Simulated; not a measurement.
**Fe vacancy in YbFe2, calculated**

All numbers are calculated (PBE, collinear spin, no spin-orbit coupling; PAW set soft_2, 420 eV, k-mesh 3×3×3), not measured.

The relaxed host crystal (no gap at this level of theory):

```xyz
6
Lattice="0.0000 3.5869 3.5869 3.5869 0.0000 3.5869 3.5869 3.5869 0.0000" Properties=species:S:1:pos:R:3 pbc="T T T"
Yb    5.3804    5.3804    5.3804
Yb    3.5869    3.5869    3.5869
Fe    0.8967    0.8967    0.8967
Fe    0.8967    2.6902    2.6902
Fe    2.6902    0.8967    2.6902
Fe    2.6902    2.6902    0.8967
```

Supercell of 24 atoms, rows of the matrix [[-1,1,1],[-1,1,-1],[-1,-1,1]] times the cell vectors; Fe vacancy at (0.125, 0.125, 0.125) in fractions of the cell above. Atoms are relaxed at the host's cell, from a start shaken by 0.05 Å near the defect.

Distances from the empty Fe site (Å), by shell of the perfect crystal:

```
shell  perfect crystal  relaxed, charge 0
 6 Fe             2.54               2.68
 6 Yb             2.97               2.90
```

| charge | moment of the cell (μB) | gap of the cell on the mesh (eV) |
| --- | --- | --- |
| 0 | 27.57 | 0.00 |

At charge 0 the unpaired electrons sit on atoms with moments (μB): 15 Fe of 1.71 to 1.97.

Formation energy of the neutral defect: 1.40 eV, taking atoms from and to the elements' standard states (no corrections for gases), so it belongs to those chemical potentials alone.

Relaxed cell at charge 0:

```
YbFe2 V_Fe charge 0
1.0
     7.1739    0.0000    0.0000
     0.0000   -7.1739    0.0000
     0.0000    0.0000   -7.1739
Yb Fe
8 15
Direct
  0.7469 0.7532 0.7525
  0.2458 0.2541 0.7405
  0.2459 0.7413 0.2534
  0.7586 0.2541 0.2534
  0.5022 0.9980 0.9972
  0.0033 0.4968 0.0089
  0.0032 0.0095 0.4961
  0.4902 0.4967 0.4959
  0.6247 0.8753 0.3749
  0.6246 0.3756 0.8744
  0.1245 0.8755 0.8748
  0.1351 0.1110 0.1103
  0.6246 0.6238 0.1263
  0.6245 0.1270 0.6230
  0.1139 0.6399 0.6392
  0.3891 0.3653 0.1098
  0.8763 0.8755 0.1265
  0.8600 0.3861 0.6389
  0.3730 0.8753 0.6232
  0.3890 0.1105 0.3645
  0.8601 0.6397 0.3855
  0.8763 0.1272 0.8748
  0.3730 0.6239 0.8746
```

Caveats: 4f shell without a U, which puts 4f levels too near the Fermi level; open f or d shells may hold a state above the lowest; small supercell, so energies and levels can be off by tenths of an eV; one random start near the defect, so other minima are possible.

Wall times, where recorded: PBE cell relaxation (6 atoms), 18 s; PBE single point (24 atoms), 26 s; PBE relaxation (23 atoms), 8.5 min. They ran on 8 threads of Intel Xeon 6975P-C (Granite Rapids). Launch command: `dft run input.yaml --threads 8 --pin off --max-ram 14336MiB --backend cpu --events-out ev --progress --plain --runs-dir out`. The times give a sense of scale, and aren't a controlled comparison. The machines were shared with other jobs. The program was a development build.
